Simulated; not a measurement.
**LaMg: stiffness from strained cells**

Aim: the elastic tensor from the stress of slightly strained cells, and the moduli that follow. Runs: cell and atoms relaxed (PAW); reference run (PAW); ions clamped (PAW); cell relaxed at 5 GPa (PAW); at 5 GPa (PAW).

Computed with an electronic-structure code (DFT LDA, frozen-core PAW, scalar-relativistic unless said, unless a step's input says otherwise).

2 further runs of the same task are left out: 2 set aside as unsound or not needed.

## 1. Starting point

The structure is cubic, space group Pm-3m (No. 221). Conventional cell: a = 3.965 Å, b = 3.965 Å, c = 3.965 Å, α = 90.00°, β = 90.00°, γ = 90.00°. Around La (site symmetry m-3m) lie 8 Mg at 3.43 Å. Mg (site symmetry m-3m) has 8 La at 3.43 Å as nearest neighbours.

Structure file:

```xyz
2
Lattice="3.9650 0.0000 0.0000 0.0000 3.9650 0.0000 0.0000 0.0000 3.9650" Properties=species:S:1:pos:R:3 pbc="T T T"
La    1.9825    1.9825    1.9825
Mg    0.0000    0.0000    0.0000
```

Cartesian axes are those of the input's lattice vectors. The structure goes back to a database entry.

## 2. Cell and atoms relaxed, PAW

input.yaml reads:

```yaml
crystal:
  lattice:
    - [3.965, 0.0, 0.0]
    - [0.0, 3.965, 0.0]
    - [0.0, 0.0, 3.965]
  atoms:
    - { symbol: La, position: [0.5, 0.5, 0.5] }
    - { symbol: Mg, position: [0.0, 0.0, 0.0] }
kpoints:
  mp_grid: { grid: [10, 10, 10] }
scf:
  occupations: { method: fermi_dirac, width: 0.05 }
hamiltonian:
  xc: lda
  pseudopotentials: { kind: paw }
relax:
  f_tol: 0.002
  max_steps: 80
  cell: {}
output:
  forces: true
  stress: true
```

Command:

```
> dft run input.yaml --threads 1 --pin off --max-ram 2560MiB --backend cpu --events-out ev --progress --plain --runs-dir out
```

## 3. Reference run, PAW

input.yaml reads:

```yaml
crystal:
  lattice:
    - [3.85759735953, 0.0, 0.0]
    - [0.0, 3.85759735953, 0.0]
    - [0.0, 0.0, 3.85759735953]
  atoms:
    - { symbol: La, position: [0.5, 0.5, 0.5] }
    - { symbol: Mg, position: [0.0, 0.0, 0.0] }
kpoints:
  mp_grid: { grid: [10, 10, 10] }
scf:
  occupations: { method: fermi_dirac, width: 0.05 }
hamiltonian:
  xc: lda
  pseudopotentials: { kind: paw }
elastic:
  mode: relaxed_ion
  stencil: two_point
  amplitude: 0.005
```

## 4. Ions clamped, PAW

Changes to input.yaml since step 3:

```diff
@@ -16,3 +16,3 @@
 elastic:
-  mode: relaxed_ion
+  mode: clamped_ion
   stencil: two_point
```

## 5. Cell relaxed at 5 GPa, PAW

Changes to input.yaml since step 4:

```diff
@@ -15,5 +15,12 @@
   pseudopotentials: { kind: paw }
-elastic:
-  mode: clamped_ion
-  stencil: two_point
-  amplitude: 0.005
+relax:
+  f_tol: 0.002
+  max_steps: 80
+  cell: { p_target: 5 }
+output:
+  forces: true
+  stress: true
+  write_density: true
+  write_potential: true
+  elf: true
+  volumetric_format: npy
```

## 6. At 5 GPa, PAW

input.yaml reads:

```yaml
crystal:
  lattice:
    - [3.72449100761, 0.0, 0.0]
    - [0.0, 3.72449100761, 0.0]
    - [0.0, 0.0, 3.72449100761]
  atoms:
    - { symbol: La, position: [0.5, 0.5, 0.5] }
    - { symbol: Mg, position: [0.0, 0.0, 0.0] }
kpoints:
  mp_grid: { grid: [10, 10, 10] }
scf:
  occupations: { method: fermi_dirac, width: 0.05 }
hamiltonian:
  xc: lda
  pseudopotentials: { kind: paw }
elastic:
  mode: relaxed_ion
  stencil: two_point
  amplitude: 0.005
```

(Steps that only read results are left out.)

**Question.** What will these runs give? Wanted: C11; C12; C44; bulk, shear and Young's modulus; Debye temperature from sound speeds; universal anisotropy index.

The runs gave:

```
                           quantity           value
                          C11 (PAW)          52 GPa
                          C12 (PAW)          33 GPa
                          C44 (PAW)          42 GPa
    bulk, shear and Young's modulus  39, 24, 59 GPa
Debye temperature from sound speeds           231 K
         universal anisotropy index            3.14
```

In words: All eigenvalues are positive, so the crystal is mechanically stable; by PAW K = 39 and G = 24 GPa, K/G = 1.67, on the brittle side of Pugh's rough line at 1.75, which was drawn for metals. Young's modulus runs from 27 to 93 GPa with direction. Clamping the ions changes no constant by more than 1 GPa. At 5 GPa K rises to 56 GPa. Cautions: frozen-core PAW files fitted under PBE, their cores solved anew for the functional of the run; responses of metals move with mesh and smearing.

Wall time of the runs with 2 atoms in the input: LDA relaxation (2 runs), 11 s each; LDA elastic-constant run (3 runs), 27 to 30 s each. They ran on one thread of Arm Neoverse V2. This isn't a like-for-like benchmark. The hosts were shared, and the program was a development build.
